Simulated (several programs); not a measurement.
Cd2TeSe (ordering on zincblende) from semi-empirical methods to plane-wave DFT

Cd2TeSe as one 4-atom ordering (P-4m2) on the zincblende lattice, relaxed with r2SCAN in the unnamed code, was computed with several methods. The symmetry is P-4m2 (No. 115, tetragonal); a = 4.496 Å, c = 6.323 Å in the conventional setting, 31.95 Å³ an atom. Around Se lie 4 Cd at 2.68 Å; around Cd lie 2 Se at 2.68 Å and 2 Te at 2.81 Å; around Te lie 4 Cd at 2.81 Å. Spin-unpolarised throughout. Whether this structure exists isn't addressed.

```cif
data_structure
_symmetry_space_group_name_H-M 'P-4m2'
_symmetry_Int_Tables_number 115
_cell_length_a 4.4961
_cell_length_b 4.4961
_cell_length_c 6.3229
_cell_angle_alpha 90.000
_cell_angle_beta 90.000
_cell_angle_gamma 90.000
_cell_volume 127.82
loop_
_atom_site_label
_atom_site_type_symbol
_atom_site_symmetry_multiplicity
_atom_site_Wyckoff_symbol
_atom_site_fract_x
_atom_site_fract_y
_atom_site_fract_z
_atom_site_occupancy
Se1 Se 1 a 0.00000 0.00000 0.00000 1
Cd1 Cd 2 g 0.00000 0.50000 0.76783 1
Te1 Te 1 c 0.50000 0.50000 0.50000 1
```

Gaps and times are for a single point on this cell; volume and bulk modulus come from each method's own relaxation or energy curve at fixed shape, which is too stiff where a cell has free coordinates or axes. Times are rough, from shared hosts (Arm Neoverse V1). A dagger marks a closed or tiny gap in a crystal that DFT finds insulating: a failure of the method or a wrong SCF state. A double dagger marks a value from a curve with shape and coordinates held. A star marks a curve whose lowest point is an end point. PM6 (MOPAC), PM7 (MOPAC), GFN1-xTB (tblite), GFN2-xTB (tblite) treat a cluster of cells at its zone centre, which samples few k points: where these miss a band edge, the gap comes out too large for that reason alone. Gaps from k meshes are read at a limited set of points (mesh, symmetry points, PBE's band edges), so each method's own least gap may be somewhat smaller. Force fields have no electrons; where one was fitted to this phase, its volume and modulus reflect the fit. xTB and the PM methods were fitted mostly to molecules, and can miss a solid's gap by electronvolts. Minimal bases can be far off for gaps. Times of the plane-wave ladder aren't listed, since it ran on unlike processors and cards. GLLB-SC's gap includes the derivative discontinuity. G0W0 is at finite bands, cutoff and mesh. d marks a direct gap, i an indirect one (no mark: not told apart), a dash a value that wasn't computed or didn't pass its checks.

```json
{"method": "CdTeZnSeHgS0.sw (LAMMPS)", "kind": "force field", "gap (eV)": "–", "own volume (Å³/atom)": "30.73", "bulk modulus (GPa)": "47‡", "atoms computed": "4", "processor time": "–"}
{"method": "CdTeSe.bop.table (LAMMPS)", "kind": "force field", "gap (eV)": "–", "own volume (Å³/atom)": "30.63", "bulk modulus (GPa)": "43‡", "atoms computed": "4", "processor time": "–"}
{"method": "PM7 (MOPAC)", "kind": "semi-empirical", "gap (eV)": "4.82", "own volume (Å³/atom)": "31.64‡", "bulk modulus (GPa)": "124‡", "atoms computed": "cluster", "processor time": "–"}
{"method": "GFN1-xTB (tblite)", "kind": "tight binding", "gap (eV)": "0.00†", "own volume (Å³/atom)": "34.65‡", "bulk modulus (GPa)": "37‡", "atoms computed": "cluster", "processor time": "–"}
{"method": "GFN2-xTB (tblite)", "kind": "tight binding", "gap (eV)": "2.08", "own volume (Å³/atom)": "35.35*‡", "bulk modulus (GPa)": "24*‡", "atoms computed": "cluster", "processor time": "–"}
{"method": "light PBE (260 eV and a coarse mesh)", "kind": "light plane-wave", "gap (eV)": "0.38 d", "own volume (Å³/atom)": "–", "bulk modulus (GPa)": "–", "atoms computed": "4", "processor time": "2.9 s"}
{"method": "PM6 (MOPAC)", "kind": "semi-empirical", "gap (eV)": "2.79", "own volume (Å³/atom)": "–", "bulk modulus (GPa)": "–", "atoms computed": "cluster", "processor time": "–"}
{"method": "PBE/SZV (CP2K)", "kind": "small basis", "gap (eV)": "0.73 d", "own volume (Å³/atom)": "34.59‡", "bulk modulus (GPa)": "40‡", "atoms computed": "4", "processor time": "–"}
{"method": "PBE", "kind": "semilocal", "gap (eV)": "0.46 d", "own volume (Å³/atom)": "32.90", "bulk modulus (GPa)": "40‡", "atoms computed": "4", "processor time": "–"}
{"method": "PBE/single zeta (GPAW)", "kind": "small basis", "gap (eV)": "0.54 d", "own volume (Å³/atom)": "–", "bulk modulus (GPa)": "–", "atoms computed": "4", "processor time": "–"}
{"method": "PBE/DZVP (CP2K)", "kind": "small basis", "gap (eV)": "0.48 d", "own volume (Å³/atom)": "33.39‡", "bulk modulus (GPa)": "39‡", "atoms computed": "4", "processor time": "–"}
{"method": "GLLB-SC (GPAW)", "kind": "model potential", "gap (eV)": "1.14", "own volume (Å³/atom)": "–", "bulk modulus (GPa)": "–", "atoms computed": "4", "processor time": "–"}
{"method": "r2SCAN", "kind": "semilocal", "gap (eV)": "0.92 d", "own volume (Å³/atom)": "31.95", "bulk modulus (GPa)": "45‡", "atoms computed": "4", "processor time": "–"}
{"method": "PBE+SOC", "kind": "semilocal", "gap (eV)": "0.24 d", "own volume (Å³/atom)": "–", "bulk modulus (GPa)": "–", "atoms computed": "4", "processor time": "–"}
{"method": "PBE0", "kind": "hybrid", "gap (eV)": "1.93 d", "own volume (Å³/atom)": "–", "bulk modulus (GPa)": "–", "atoms computed": "4", "processor time": "–"}
{"method": "HSE06", "kind": "hybrid", "gap (eV)": "1.32 d", "own volume (Å³/atom)": "–", "bulk modulus (GPa)": "–", "atoms computed": "4", "processor time": "–"}
{"method": "G0W0@PBE (120 eV screening cutoff)", "kind": "many-body", "gap (eV)": "0.96", "own volume (Å³/atom)": "–", "bulk modulus (GPa)": "–", "atoms computed": "4", "processor time": "–"}
```

Against HSE06 (1.32 eV) and with closed or daggered gaps left aside, the nearest gap at the points sampled is that of GLLB-SC (GPAW) (-0.18 eV) and the farthest that of PM7 (MOPAC) (+3.50 eV). HSE06 is only a yardstick of convenience, and nearness to it can be luck.

Volumes against r2SCAN's: CdTeZnSeHgS0.sw (LAMMPS) -3.8 %, CdTeSe.bop.table (LAMMPS) -4.1 %, PBE +3.0 %.

Only the rows marked +SOC include spin-orbit coupling.
